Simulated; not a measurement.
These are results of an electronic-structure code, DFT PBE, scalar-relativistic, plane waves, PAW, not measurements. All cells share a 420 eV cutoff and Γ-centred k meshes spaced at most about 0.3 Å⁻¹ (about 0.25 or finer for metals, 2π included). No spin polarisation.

All energies are static (0 K, no zero-point motion).

Two relaxed structures of BaHf2O4:

A.

```
CELL_PARAMETERS angstrom
0.00000 4.82069 4.82069
4.82069 0.00000 4.82069
4.82069 4.82069 0.00000
ATOMIC_POSITIONS crystal
Ba 0.50000 0.50000 0.50000
Ba 0.75000 0.75000 0.75000
Hf 0.12500 0.62500 0.12500
Hf 0.12500 0.12500 0.62500
Hf 0.12500 0.12500 0.12500
Hf 0.62500 0.12500 0.12500
O 0.30437 0.89854 0.89854
O 0.89854 0.30437 0.89854
O 0.89854 0.89854 0.30437
O 0.94563 0.35146 0.35146
O 0.89854 0.89854 0.89854
O 0.35146 0.35146 0.94563
O 0.35146 0.94563 0.35146
O 0.35146 0.35146 0.35146
```

B.

```
CELL_PARAMETERS angstrom
1.72129 -5.30713 0.00000
1.72129 5.30713 0.00000
0.00000 0.00000 10.82944
ATOMIC_POSITIONS crystal
Ba 0.38622 0.61378 0.25000
Ba 0.61378 0.38622 0.75000
Hf 0.87569 0.12431 0.56161
Hf 0.87569 0.12431 0.93839
Hf 0.12431 0.87569 0.43839
Hf 0.12431 0.87569 0.06161
O 0.91708 0.08292 0.75000
O 0.08292 0.91708 0.25000
O 0.50000 0.50000 0.00000
O 0.50000 0.50000 0.50000
O 0.75053 0.24947 0.09566
O 0.24947 0.75053 0.59566
O 0.24947 0.75053 0.90434
O 0.75053 0.24947 0.40434
```

Question: Which is lower in energy, and by how much?

Answer: B is lower, by 83 meV/atom. A has the spinel type, space group Fd-3m (No. 227), 16.0 Å³/atom and no gap on its mesh; B has space group Cmcm (No. 63), 14.1 Å³/atom and no gap. Counting O atoms around Ba and Hf (those within 1.25 times the shortest such distance or 1.15 times the sum of covalent radii, 1.27 where that leaves under three), A has Ba 4, Hf 6 and B has Ba 9, Hf 6. The denser one is the lower, and pressure would at first widen the difference. In A, around Ba lie 4 O at 2.48 Å and 12 Hf at 4.00 Å; around Hf lie 6 O at 2.21 Å, 6 Hf at 3.41 Å, 2 O at 3.78 Å and 6 Ba at 4.00 Å; O is surrounded by 3 Hf at 2.21 Å, 1 Ba at 2.48 Å and 3 O at 2.77 Å. In B, around Ba lie 6 O at 2.71–2.80 Å, 2 O at 2.96 Å, 1 O at 3.22 Å, 2 Ba at 3.44 Å, 2 Hf at 3.45 Å and 8 Hf at 3.68–3.79 Å; Hf is surrounded by 6 O at 2.09–2.27 Å, 1 Hf at 2.96 Å, 4 Hf at 3.44 Å, 1 Ba at 3.45 Å and 4 Ba at 3.68–3.79 Å; O on a site of symmetry m2m is surrounded by 2 Hf at 2.09 Å and 2 Ba at 2.71 Å; 2 more sites not described. Both come from invented guesses. The lowest form computed isn't among them: it has space group Cmmm (No. 65), 16.1 Å³/atom and lies 66 meV/atom below the best shown.

These runs have no spin–orbit coupling, which can matter for Hf. Cells relaxed within their symmetry can be saddle points. Some types were kept out of the candidates beforehand, so the set may lack a known form.
